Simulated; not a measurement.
La3YN4 as one 8-atom ordering (Cm) on the wurtzite lattice, relaxed with r2SCAN. Space group Cm (No. 8), monoclinic; conventional cell a = 13.293 Å, b = 4.113 Å, c = 7.170 Å, β = 122.4°, 20.68 Å³ an atom. Around Y lie 4 N at 2.29–2.37 Å; around La lie 4 N at 2.42–2.54 Å; around N lie 1 Y at 2.29 Å and 3 La at 2.42–2.43 Å; around N lie 1 Y at 2.30 Å and 3 La at 2.43–2.54 Å; around La lie 4 N at 2.42–2.53 Å; around La lie 4 N at 2.41–2.50 Å; around N lie 4 La at 2.41–2.42 Å; around N lie 2 Y at 2.37 Å and 2 La at 2.50–2.53 Å.

```cif
data_structure
_symmetry_space_group_name_H-M 'Cm'
_symmetry_Int_Tables_number 8
_cell_length_a 13.2927
_cell_length_b 4.1126
_cell_length_c 7.1705
_cell_angle_alpha 90.000
_cell_angle_beta 122.430
_cell_angle_gamma 90.000
_cell_volume 330.86
loop_
_atom_site_label
_atom_site_type_symbol
_atom_site_symmetry_multiplicity
_atom_site_Wyckoff_symbol
_atom_site_fract_x
_atom_site_fract_y
_atom_site_fract_z
_atom_site_occupancy
Y1 Y 2 a 0.01224 0.00000 0.67345 1
La1 La 2 a 0.27226 0.00000 0.60636 1
N1 N 2 a 0.80781 0.00000 0.47208 1
N2 N 2 a 0.04620 0.00000 0.39090 1
La2 La 2 a 0.01473 0.50000 0.18675 1
La3 La 2 a 0.76034 0.00000 0.09426 1
N3 N 2 a 0.29909 0.00000 0.96840 1
N4 N 2 a 0.03733 0.50000 0.85780 1
```

The questions ask for values computed with a PAW code on this geometry. These are computed values for a non-magnetic cell that may be hypothetical; none is a measurement.

**Question.** Is there a gap with r2SCAN, and of what kind?

**Answer.** r2SCAN gives an indirect gap of 1.88 eV, from k = (1/6, -0.432, 0.234) to Γ; the least direct gap is 2.10 eV at C₂–Y₂ (0.23 of the way from C₂).

**Question.** How does the gap change from r2SCAN to PBE+SOC (6×6×4)?

**Answer.** The PBE+SOC gap is indirect, 1.51 eV (k = (1/6, -0.432, 0.234) to Γ), below the direct gap of 1.77 eV at Γ. The gap differs by -0.37 eV from r2SCAN's.

**Question.** Estimate the gap with HSE06 on 4×4×4.

**Answer.** With HSE06 the valence top lies at k = (1/6, -0.432, 0.234) and the conduction bottom at Γ, 2.58 eV higher; the smallest vertical gap, at Γ, is 2.84 eV. The gap differs by +0.70 eV from r2SCAN's.

**Question.** Estimate the gap with PBE0 on 4×4×4.

**Answer.** PBE0 gives an indirect gap of 3.26 eV, from L₂ to Γ; the least direct gap is 3.53 eV at Γ. The gap differs by +1.38 eV from r2SCAN's.

**Question.** Roughly how does the cost of the PBE0 run (4×4×4) compare with r2SCAN's (6×6×4)?

**Answer.** About 12 times as much (18 core-minutes against 90 core-seconds, on 4 threads of Arm Neoverse V2 (shared host)).

Only the levels marked +SOC include spin-orbit coupling.

Where an edge lies off the special points, it is a point of the mesh or the k point where a search put PBE's edge or least direct gap, reused for the other functionals, whose own edges may lie a little apart.

Coordinates of k points refer to the reciprocal vectors of the primitive cell of the runs.

PBE's own run along the path (1.55 eV) came before the search for the edges and missed one, so it isn't listed.
